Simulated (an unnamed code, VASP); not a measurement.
BeS: VASP beside the unnamed code

INCAR

```
SYSTEM = BeS
PREC     = Accurate       ! precision mode
ENCUT    = 520            ! plane-wave cutoff, eV
EDIFF    = 1E-6           ! SCF threshold, eV
ISMEAR   = -1             ! smearing method
SIGMA    = 0.02           ! smearing width, eV
LREAL    = .FALSE.        ! projectors in reciprocal space
LASPH    = .TRUE.         ! aspherical terms in the spheres
NELM     = 100            ! most SCF steps
ALGO     = Normal         ! electronic algorithm
ISIF     = 2              ! what is computed and relaxed
LWAVE    = .FALSE.        ! write WAVECAR
LCHARG   = .FALSE.        ! write CHGCAR
GGA      = PE             ! functional
NBANDS   = 11             ! bands
```

Contents of KPOINTS:

```
regular mesh
0
G
  10 10 10
  0 0 0
```

The input POSCAR:

```
BeS
1.0
    0.0304288279      2.4343062304      2.4343062304
    2.4343062304      0.0304288279      2.4343062304
    2.4647350582      2.4647350582     -0.0000000001
Be S
1 1
Direct
    0.0012198317      0.0012198317     -0.0012198317
    0.2487801683      0.2487801683      0.2512198317
```

Input for the unnamed code:

```yaml
crystal:
  lattice:
    - [0.0304288279, 2.4343062304, 2.4343062304]
    - [2.4343062304, 0.0304288279, 2.4343062304]
    - [2.4647350582, 2.4647350582, -1.0e-10]
  atoms:
    - { symbol: Be, position: [0.0012198317, 0.0012198317, -0.0012198317] }
    - { symbol: S, position: [0.2487801683, 0.2487801683, 0.2512198317] }
kpoints:
  mp_grid: { grid: [10, 10, 10] }
  band_path:
    path:
      - [0.0, 0.0, 0.0]
      - [-0.5, -0.5, 0.0]
      - [-0.375, -0.375, 0.25]
      - [-0.375, 0.0, 0.375]
      - [0.0, 0.0, 0.5]
      - [-0.5, -0.25, 0.25]
      - [-0.0375, 0.0, 0.0375]
    npoints: 1
hamiltonian:
  xc: pbe
scf:
  occupations: { method: fermi_dirac, width: 0.02 }
  n_extra_bands: 4
output:
  forces: true
  stress: true
  eigenvalues: true
```

Change from the starting cell: shear_xy strain +2.5%.

Alike in both runs: task single point; functional PBE; k mesh 10 × 10 × 10; occupations fermi-dirac, width 0.02 eV; no spin polarisation.

```csv
,VASP,unnamed code
version,VASP 6.6.1,unnamed code
potentials or method,"VASP PAW PBE potentials, release 64 (Be, S)","plane waves, PAW"
plane-wave cutoff (eV),520,420
valence electrons in the cell,8,8
```

```csv
,VASP,unnamed code,unnamed code less VASP
gap on the k mesh at the Fermi level (eV),3.03,3.02,-0.001
pressure (GPa),0.5,0.5,-0.01
largest component of the traceless stress (GPa),2.09,2.09,0.000
rms of the force components (eV/Å),0.004,0.004,-0.0005
```

Atom by atom the forces differ by 0.001 eV/Å (rms over components).

A k mesh can miss the band edges.

Run times:

|  | VASP | unnamed code |
| --- | --- | --- |
| wall time | not given | 1.9 s |
| run on | 1 core | 2 threads |
| processor | Intel Xeon 6975P-C (Granite Rapids) | AMD EPYC 7B13 (Zen 3) |
| launch command | `mpirun -np 1 vasp_std > vasp.out` | `dft run input.yaml --threads 2 --pin off --max-ram 2211MiB --backend cpu --events-out ev --progress --plain --runs-dir out` |

Each run was timed once on a shared host, so it is rough. A run may also have computed things that aren't shown. The unnamed code was a development build.
